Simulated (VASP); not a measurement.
A run of VASP 6.6.1 is set up as follows.

File INCAR:

```
SYSTEM = AlN
PREC = Accurate
ENCUT = 520
EDIFF = 1E-7
ISMEAR = 0
SIGMA = 0.05
LREAL = .False.
LASPH = .True.
NELM = 100
ALGO = Normal
ISIF = 2
LWAVE = .False.
LCHARG = .False.
LDIPOL = .True.
IDIPOL = 3
DIPOL = 0.5 0.5 0.374
GGA = PE
IVDW = 12
NBANDS = 16
```

Contents of KPOINTS:

```
Automatic mesh
0
Gamma
  9 9 1
  0 0 0
```

POSCAR

```
AlN
1.0
    3.1214342214      0.0000000000      0.0000000000
   -1.5607171107      2.7032413320      0.0000000000
    0.0000000000      0.0000000000     17.5000000000
Al N
2 2
Direct
    0.3333333333      0.6666666667      0.2571428571
    0.3333333333      0.6666666667      0.4914285714
    0.6666666667      0.3333333333      0.2571428571
    0.0000000000      1.0000000000      0.4914285714
```

Potentials or basis: VASP PAW PBE potentials, release 64 (Al, N).

Launch:

```console
$ cat potpaw_PBE.64/Al/POTCAR potpaw_PBE.64/N/POTCAR > POTCAR
$ mpirun -np 1 vasp_std > vasp.out
```

Estimate the band gap on the k mesh.

2.52 eV, indirect (least direct gap 3.22 eV).

Predict the dispersion energy per atom.

-0.121 eV.

Forces on the atoms (eV/Å):
```
Al   0.000  0.000  0.079
Al   0.000  0.000 -0.079
N    0.000  0.000 -0.008
N    0.000  0.000  0.008
```

Cost: the PBE+D3(BJ) single point behind this (4 atoms in its input) took 61 s on one MPI rank of AMD EPYC 7R13 (Zen 3). The host was shared with other jobs, which can slow a run.
